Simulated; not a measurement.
Computed with an electronic-structure code, DFT PBE, scalar-relativistic, plane waves, PAW. Settings: cutoff 420 eV, Γ-centred meshes spaced at most about 0.3 Å⁻¹, and about 0.25 Å⁻¹ or finer for metals (2π included), Gaussian smearing. Spin is collinear.

Each guess is relaxed in cell and atoms at zero pressure, on a coarse mesh first where it starts far from rest and then on a converged one. The steps can't lower the symmetry of the start, but it can rise. Energies are static (0 K, no zero-point motion).

Two unrelaxed guesses for Cu₅Mo:

A.

```
Cu Mo
1.0
     0.00000    3.68554    3.68554
     3.68554    0.00000    3.68554
     3.68554    3.68554    0.00000
Cu Mo
5 1
Direct
  0.00000 0.00000 0.00000
  0.14840 0.14840 0.14840
  0.14840 0.14840 0.55481
  0.14840 0.55481 0.14840
  0.55481 0.14840 0.14840
  0.50000 0.50000 0.50000
```

B.

```
Cu Mo
1.0
     0.00000    3.37220    3.37220
     3.37220    0.00000    3.37220
     3.37220    3.37220    0.00000
Cu Mo
5 1
Direct
  0.25000 0.25000 0.25000
  0.12831 0.62390 0.62390
  0.62390 0.62390 0.62390
  0.62390 0.62390 0.12831
  0.62390 0.12831 0.62390
  0.00000 0.00000 0.00000
```

Question: Where do they end, and which end is lower?

Answer: B ends lower, by 1.22 eV/atom. A: F-43m at 16.7 Å³/atom → F-43m at 24.0 Å³/atom; B: F-43m at 12.8 Å³/atom → F-43m at 12.9 Å³/atom. Counting all near atoms (those within 1.25 times the shortest distance at each site; a plus sign parts nearer from farther groups; a slash parts the counts of unlike sites), the end of A has Cu 4, Mo 12+6 and the end of B has Cu 6+6/16, Mo 16. End of A. Conventional cell: a = 8.321 Å. Cu on a site of symmetry -43m is surrounded by 4 Cu at 2.18 Å; Cu on a site of symmetry 3m has 1 Cu at 2.18 Å, 3 Cu at 2.33 Å and 3 Mo at 3.40 Å; around Mo lie 12 Cu at 3.40 Å. End of B. Conventional cell: a = 6.768 Å. Cu on a site of symmetry -43m is surrounded by 12 Cu at 2.81 Å and 4 Mo at 2.93 Å; around Cu on a site of symmetry 3m lie 6 Cu at 2.39 Å, 3 Cu at 2.81 Å and 3 Mo at 2.81 Å; around Mo lie 16 Cu at 2.81–2.93 Å.

Ends held by symmetry can be saddle points. Neither end is the lowest form computed: that has Cu and Mo ordered on fcc sites, space group P4/nmm (No. 129) and lies 256 meV/atom below the better end. Even the lowest of the cells shown lies +0.32 eV/atom against the elements. Another magnetic order may lie lower. Some candidate types were left out of the draw beforehand, so a known form may be missing.
